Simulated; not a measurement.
ZrO2 (fluorite), relaxed with r2SCAN. Space group Fm-3m (No. 225), cubic; conventional cell a = 5.089 Å, 10.99 Å³ an atom. Zr is surrounded by 8 O at 2.20 Å; O is surrounded by 4 Zr at 2.20 Å.

The axes x, y and z are those of this cell:
```xyz
3
Lattice="0.0000 2.5447 2.5447 2.5447 0.0000 2.5447 2.5447 2.5447 0.0000" Properties=species:S:1:pos:R:3 pbc="T T T"
Zr    0.0000    0.0000    0.0000
O     1.2724    1.2724    1.2724
O     3.8171    3.8171    3.8171
```

Unstrained: PBE gives an indirect gap of 3.361 eV, from X to Γ; the least direct gap is 3.803 eV at X. r2SCAN gives an indirect gap of 3.887 eV, from X to Γ; the least direct gap is 4.289 eV at X. HSE06 gives an indirect gap of 4.980 eV, from X to Γ; the least direct gap is 5.375 eV at X. Meshes: PBE 8×8×8, r2SCAN 8×8×8, HSE06 6×6×6. Strains are changes of length per length. After each strain the atoms were relaxed again with r2SCAN within the symmetry that the strain leaves, so tilts or polar shifts that break it weren't tested; points keep the names that they have in the unstrained zone. No spin polarisation and no zero-point or thermal motion.

Q: Apply isotropic -1.0 % on every length. How far does the gap move, against the unstrained cell?

A: PBE: the gap goes from 3.361 to 3.444 eV (+0.083 eV). r2SCAN: the gap goes from 3.887 to 3.980 eV (+0.093 eV). HSE06: the gap goes from 4.980 to 5.078 eV (+0.098 eV). The r2SCAN energy rises by 8.2 meV an atom.

Q: One strain changed the r2SCAN stress by xx -8.96, yy -8.96, zz 0.00 GPa (compression positive) and the gap by -0.304 eV (PBE), -0.317 eV (r2SCAN), -0.324 eV (HSE06). Which kind of strain was it, and roughly how large?

A: Epitaxial +1.5 % in the xy plane, free normal strain -0.52 %. The pattern of the stress gives the kind; the size needs the stiffness, so it is an estimate.

Q: Apply epitaxial +1.0 % in the xy plane, free normal strain -0.36 %. How far does the gap move, against the unstrained cell?

A: PBE: the gap goes from 3.361 to 3.157 eV (-0.204 eV); the X points, equivalent before, split by 143 meV, and the valence top lies at those like (1/2, 1/2, 0). r2SCAN: the gap goes from 3.887 to 3.675 eV (-0.212 eV); the X points, equivalent before, split by 147 meV, and the valence top lies at those like (1/2, 1/2, 0). HSE06: the gap goes from 4.980 to 4.763 eV (-0.217 eV); the X points, equivalent before, split by 142 meV, and the valence top lies at those like (1/2, 1/2, 0). The r2SCAN energy rises by 4.3 meV an atom.

Q: One strain changed the r2SCAN stress by xx -0.51, yy -0.51, zz -2.79 GPa (compression positive) and the gap by -0.055 eV (PBE), -0.058 eV (r2SCAN), -0.060 eV (HSE06). Which kind of strain was it, and roughly how large?

A: Uniaxial +0.5 % along z, other directions held. The pattern of the stress gives the kind; the size needs the stiffness, so it is an estimate.

Q: One strain changed the r2SCAN stress by xx -2.93, yy -2.93, zz -2.93, xy +1.47, xz +1.47, yz +1.47 GPa (compression positive) and the gap by -0.028 eV (PBE), -0.034 eV (r2SCAN), -0.035 eV (HSE06). Which kind of strain was it, and roughly how large?

A: Epitaxial +1.5 % in the plane normal to [111], free normal strain -1.75 %. The pattern of the stress gives the kind; the size needs the stiffness, so it is an estimate.

The meshes of the hybrids are coarse, so their gaps aren't converged to the digits shown.

Wall times with 3 atoms in the input: PBE single point (6 runs), 0.23 to 0.32 s each; r2SCAN single point (6 runs), 0.46 to 0.63 s each; HSE06 single point (6 runs), 9.8 to 12 s each. They ran on 4 threads of AMD EPYC 9R45 (Zen 5). Launch command: `dft run input.yaml --threads 4 --pin off --max-ram 4608MiB --backend cpu --events-out ev --progress --plain --runs-dir out`. The times give a sense of scale, and aren't a controlled comparison. The hosts were shared, so the times are rough. The program was a development build.
